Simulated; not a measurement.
Reading a calculation: ThS2 (fluorite structure)

Computed with an electronic-structure code (plane waves, PAW, 420 eV cutoff): PBE, scalar-relativistic, no spin polarisation, Γ-centred 6×6×6 mesh, 0.05 eV Gaussian smearing; PAW files: the program's generated set soft_2.

The start was a prototype's sites filled with these elements. The Crystallography Open Database lists the compound in space group Pnma, so this is a trial structure.

The relaxed structure (symmetry read at 0.01 Å). It takes space group Fm-3m (No. 225, cubic). Conventional cell: a = 6.676 Å, b = 6.676 Å, c = 6.676 Å, α = 90.00°, β = 90.00°, γ = 90.00°. Th (site symmetry m-3m) is surrounded by 8 S at 2.89 Å. S (site symmetry -43m) has 4 Th at 2.89 Å as nearest neighbours. (Neighbours are counted to 15 % beyond the shortest distance.)

Should it be a metal or an insulator?

Formal charges Th⁴⁺, S²⁻ balance and leave closed shells on every ion, so a band insulator is expected, and the gap is 2.55 eV.

What kind of gap is it?

It is indirect: 2.55 eV, against 2.63 eV for the smallest direct gap. Within 0.6 eV of the edges the projected states are 80 % S 3p at the top of the valence band and 60 % Th 5f at the bottom of the conduction band. The lowest excitation takes an electron from S back to Th, as in ionic insulators.

What fixes the bond lengths?

Shannon's ionic radii give a check on the bond lengths: Th⁴⁺ with 8 neighbours 1.05 Å + S²⁻ 1.84 Å (six-fold value) = 2.89 Å against a computed mean of 2.89 Å. Sums and bonds agree within 3 %, so ion sizes set the bond lengths.

How ionic is it?

Bader charges against formal ones: Th +2.31 (+4), S −1.15 (−2). The cations give up 58 % of the formal charge; Bader charges stay under formal ones because the anions' density reaches into the cations' basins, the more so the higher the formal charge and the softer the anion.

How stiff is it, in energy terms?

B0·V0 = 88.8 GPa × 24.79 Å³ = 13.74 eV/atom sets the scale: near the minimum ΔE ≈ ½ B0 V0 x², with x = V/V0 − 1, and a pressure of 0.9 GPa squeezes the volume by about 1 %. At the ends of the curve: x = −5.5 % predicts 20.8 meV/atom and the run gives 22.8; x = +10.0 % predicts 68.7 meV/atom and the run gives 58.7. The curve is steeper than the parabola on the compressed side and flatter on the expanded side: the bulk modulus rises with pressure.

Which Debye temperature follows from the elastic moduli?

K = 89 GPa and G = 30 GPa (Hill). With a density of 6.612 g/cm³ (mean mass 98.7 u, 24.79 Å³/atom), K = 88.9 and G = 30.3 GPa from the unrounded constants, v_l = √((K + 4G/3)/ρ) = 4420 m/s and v_t = √(G/ρ) = 2140 m/s. The mean [(1/v_l³ + 2/v_t³)/3]^(−1/3) is 2400 m/s, and θ_D = (ħ/k_B)(6π²/V)^(1/3) v_m ≈ 250 K, with V the volume an atom.

All results together:

| Quantity | Value |
| --- | --- |
| Volume | 24.79 Å³/atom |
| Band gap | 2.55 eV (band path included; the mesh alone gives 2.60 eV) |
| Smallest direct gap | 2.63 eV |
| Bader charges | Th 2.31; S -1.15 e |
| f electrons (orthogonalised atomic orbitals) | Th 0.73 |
| Formation energy from the elements (0 K, uncorrected) | -2.03 eV/atom |
| Bulk modulus (Birch–Murnaghan) | 89 GPa |
| Pressure derivative B0′ | 4.0 |
| Shear modulus (Hill) | 30 GPa |
| Young's modulus | 82 GPa |
| Poisson's ratio | 0.35 |
| Elastically stable | yes |

Kohn–Sham gaps of semilocal functionals lie under measured ones, often by a third or more. These numbers lack spin–orbit coupling.

Wall time of the runs with 3 atoms in the input, where recorded: PBE single point (8 runs), 0.53 to 8.1 s each; PBE elastic-constant run, 9 s. They ran on 2 threads of Intel Xeon 6975P-C (Granite Rapids). Launch command: `dft run input.yaml --threads 2 --pin off --max-ram 3072MiB --backend cpu --events-out ev --progress --plain --runs-dir out`. Each time covers all that its run computed. The hosts were shared, so the times are rough. The program was a development build.
